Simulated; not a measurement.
input.yaml

```yaml
crystal:
  lattice:
    - [3.717469839, 0.0, 0.0]
    - [-1.8587349195, 3.2194233184, 0.0]
    - [0.0, 0.0, 5.9240013327]
  atoms:
    - { symbol: Tb, position: [0.3333333333, 0.6666666667, 0.25], spin: 6.455 }
    - { symbol: Tb, position: [0.6666666667, 0.3333333333, 0.75], spin: 6.455 }
hamiltonian:
  xc: r2scan
  pseudopotentials:
    kind: paw
    paw:
      Tb: "pseudopotentials/Tb.paw"
basis:
  ecutwfc: 500
  fft_grid_basis: typed
kpoints:
  mp_grid: { grid: [13, 13, 7], shift: [0, 0, 0] }
magnetization:
  spin_polarized: true
scf:
  occupations: { method: fermi_dirac, width: 0.05 }
output:
  stress: true
```

Terminal output

```
Warning: where an SCF of this run starts from atoms to list the orders of its open shells, Tb (sites 0, 1, from 0) starts with 5.55 μB on its 4f shell and 0.55 μB on its 5d shell, in the place of the 6.46 μB that the deck gives it: its open shells can hold no more by Hund's first rule. To start from spheres of the given moment, type scf.initial_density.shell_occupations: []
Engine: dft, x86_64-unknown-linux-gnu
Pseudopotentials: kind: paw
Pseudopotential: Tb, paw, valence charge 19, recommended cutoff 500 eV (meta_gga) 
Functional definition: r2SCAN
  parameter k0 = 0.174
  parameter k1 = 0.065
  parameter a1 = 4.9479
  exchange = r2scan_x(k0 = k0, k1 = k1, a1 = a1)
  correlation = r2scan_c
Crystal: 2 atoms, lattice volume = 70.899 Å³
Basis set: ecut = 500 eV, 1797 PW (Γ), exchange–correlation on 120×120×180 points (64 copies of the dense FFT grid, shifted against one another)
Bands: 31, of which v1, the nominal top of the filled ones, is band 19 counted from 1 (18 counted from 0)
Symmetry: 24 space group operations
Space group: P63/mmc (ITA 194), of the structure as read, at distance tolerance 4.1e-5 Å
Magnetic group: BNS 194.263 (UNI 1493), of the structure as read, at distance tolerance 4.1e-5 Å
k-points: 84 of 1183
Non-local potential: Tb, projectors of the file, l = 0: 3, l = 1: 2, l = 2: 2, l = 3: 3
PAW form: soft (Blöchl's): semilocal exchange-correlation on the pseudo side does not see the compensation charge
PAW frozen core: Tb, regenerated for the run's functional (the file was generated under x = pbe(κ = 0.804, μ = 0.2195149727645171), c = pbe(β = 0.06672455060314922))
PAW one-centre angular grid: Tb, 2702 points (default); XC on 160 Gauss nodes
Initial density: superposition of atomic densities (chi_scale 0.1, normalization cell)
Starting moments: Σ|m| = 12.91 μB on 2 of 2 sites
Initial wavefunctions: pseudopotential atomic-orbital guess
Functional: x = r2scan, c = r2scan; τ floored in thin density (d = 2e-4 eV/Å³)
iter 1 solved again at ethr=1.97e-3 eV; its pass at ethr=3.10e-3 eV (dr2=7.47e-1 eV) is discarded
SCF iter   1: F=—  HF=-19911.420233 eV  |F-HF|=—  |Δ(HF+E_count)|=         —  Δρ=4.51e-2 (↑1.40e-2 ↓4.51e-2)  dr2=6.82e-1  dr2_τ=4.63e-3  dr2_m=5.22e-1  M=12.475 μB ∫|m|=12.475 μB  β_m=1.00  ethr=1.97e-3  ⟨swp⟩=2.6  Hψ=28608  notcnv=0
Mixer restart at iter 1: flushing history
spin=Collinear: Kerker preconditioning applied to the charge; magnetization (m = ρ↑ − ρ↓) channel mixes plain (no charge-response kernel on spin).
...
SCF iter   1: F=—  HF=-19913.543608 eV  |F-HF|=—  |Δ(HF+E_count)|=         —  Δρ=3.99e-6 (↑6.89e-7 ↓3.99e-6)  dr2=9.35e-9  dr2_τ=1.52e-11  dr2_m=2.38e-9  M=13.342 μB ∫|m|=13.405 μB  ethr=4.87e-11  ⟨swp⟩=1.1  Hψ=57212  notcnv=0
spin=Collinear: Kerker preconditioning applied to the charge; magnetization (m = ρ↑ − ρ↓) channel mixes plain (no charge-response kernel on spin).
SCF iter   2: F=—  HF=-19913.809799 eV  |F-HF|=—  |Δ(HF+E_count)|=   2.66e-1  Δρ=4.39e-3 (↑3.99e-3 ↓4.39e-3)  dr2=3.04e-2  dr2_τ=1.72e-4  dr2_m=9.99e-4  M=13.456 μB ∫|m|=13.512 μB  ethr=5.40e-6  ⟨swp⟩=1.2  Hψ=32257  notcnv=0
SCF iter   3: F=—  HF=-19913.814419 eV  |F-HF|=—  |Δ(HF+E_count)|=   4.62e-3  Δρ=4.66e-3 (↑6.10e-4 ↓4.66e-3)  dr2=1.40e-2  dr2_τ=6.83e-6  dr2_m=3.05e-3  M=13.601 μB ∫|m|=13.660 μB  ethr=2.63e-6  ⟨swp⟩=1.1  Hψ=18266  notcnv=0
SCF iter   4: F=—  HF=-19913.812875 eV  |F-HF|=—  |Δ(HF+E_count)|=   1.54e-3  Δρ=1.16e-3 (↑1.77e-4 ↓1.16e-3)  dr2=7.86e-4  dr2_τ=1.71e-6  dr2_m=2.04e-4  M=13.576 μB ∫|m|=13.636 μB  ethr=2.63e-6  ⟨swp⟩=1.0  Hψ=15486  notcnv=0
an SCF from an earlier converged SCF that another search, or another magnetic order, replaced, along what its orbitals showed of its open shells (or to have them read), with 12 of the crystal's symmetry operations given up, reached no lower state that the run goes on to. This is no proof of a minimum
SCF converged after 2 iterations
Magnetization: 13.5574 μB (25.7787 up, 12.2213 down)
Absolute magnetization: 13.6213 μB (∫|ρ↑−ρ↓|, with the PAW one-centre terms)
Spin contamination: 0.0710 ħ² per cell (⟨S²⟩ above its minimum at these occupations)
Per-site moments (μB) at R_I (Å): [(6.451352339792565, 1.5088692518232403), (6.451352339792568, 1.5088692518232403)]
Free energy (F): -19913.812743 eV
Harris-Foulkes:  -19913.812743 eV  (|F-HF|=5.38e-9)
Internal energy: -19913.783205 eV  (E = F + TS)
E sigma→0 (E₀):  -19913.797974 eV
Entropy (-TS):   -0.029537 eV (-14.769 meV/atom)
Fermi energy:    11.098183 eV
--- Per-component energies (eV) ---
  E_band       = -135.139791
  E_kinetic    = 704.439260
  E_local      = -5901.047235  (includes V_loc(G=0)·N_el)
  E_nonlocal   = 1313.471474
  E_hartree    = 2365.364457
  E_xc         = -360.190689
  E_vxc        = -451.591332  (∫ρ·V_xc dr)
  E_paw        = -13466.783155  (= ΣΔE_a)
  E_vpaw       = -556.749066  (= ΣTr[D̂ρ^β])
  E_aug_tail   = -0.000004  (compensation charges beyond the density's cutoff)
  E_vtau       = 25.622946  (kinetic-family band-sum trace: ∫τ·v_τ [+ j·A + Jᵃ·Aᵃ] dr)
  E_ewald      = -4569.874965
  E_core_change = 0.837652  (= ΣΔE_core)
  E_smearing   = -0.029537  (= −TS)
  E_closure    = 0.000000  (closes the sum)
  Σ components = -19913.812743   (vs F -19913.812743, Δ=0.00e0)
--- Stress (GPa, compression-positive) ---
       -2.672708      -0.000000       0.000000
       -0.000000      -2.672708      -0.000000
        0.000000      -0.000000      -1.562623
  P = ⅓ Tr σ = -2.3027 GPa (-23.027 kbar)
--- Band table (eV; the first three rows and the last of 252) ---
  k-point 0 ↑: bands = ["-37.5518", "-37.5067", "-13.6908", "-13.2565", "-13.2565", "-13.1781", "-13.1781", "-13.1470", "5.1996", "5.2083", "5.2644", "5.2644", "5.2770", "5.2770", "5.2797", "5.2797", "5.2988", "5.3025", "5.3198", "5.3198", "5.5609", "6.4416", "6.4968", "8.4431", "11.4299", "12.4919", "12.4919", "12.7477", "13.0559", "13.0559", "13.6584"]
  k-point 1 ↑: bands = ["-37.5496", "-37.5090", "-13.6653", "-13.2526", "-13.2526", "-13.1820", "-13.1820", "-13.1755", "5.1918", "5.2219", "5.2571", "5.2571", "5.2738", "5.2738", "5.2878", "5.2878", "5.2990", "5.3023", "5.3229", "5.3229", "5.6920", "6.4399", "6.4975", "8.3450", "11.3064", "12.4167", "12.4167", "12.5915", "12.9598", "12.9598", "13.8679"]
  k-point 2 ↑: bands = ["-37.5434", "-37.5152", "-13.5931", "-13.2544", "-13.2418", "-13.2418", "-13.1929", "-13.1929", "5.1858", "5.2340", "5.2504", "5.2504", "5.2630", "5.2630", "5.2995", "5.3018", "5.3032", "5.3032", "5.3267", "5.3267", "6.0765", "6.4390", "6.5001", "7.9920", "11.1749", "12.1917", "12.3243", "12.3243", "12.7324", "12.7324", "14.3600"]
  k-point 125 ↓: bands = ["-34.1652", "-34.1640", "-11.1988", "-11.1953", "-11.0855", "-11.0434", "-10.8295", "-10.8198", "10.1222", "10.1359", "10.6414", "10.7090", "11.1382", "11.1835", "11.4457", "11.4605", "11.4700", "11.5852", "11.7635", "11.8744", "12.3411", "12.3445", "12.3793", "12.4137", "12.4579", "12.4951", "12.9451", "13.0160", "14.4485", "15.0160", "16.8895"]
```

With an open f shell the SCF can settle in more than one state.

Timing: the r2SCAN equation of state behind this (2 atoms in its input) took 2.1 min of wall time on 4 threads (processor not recorded). The program was a development build.
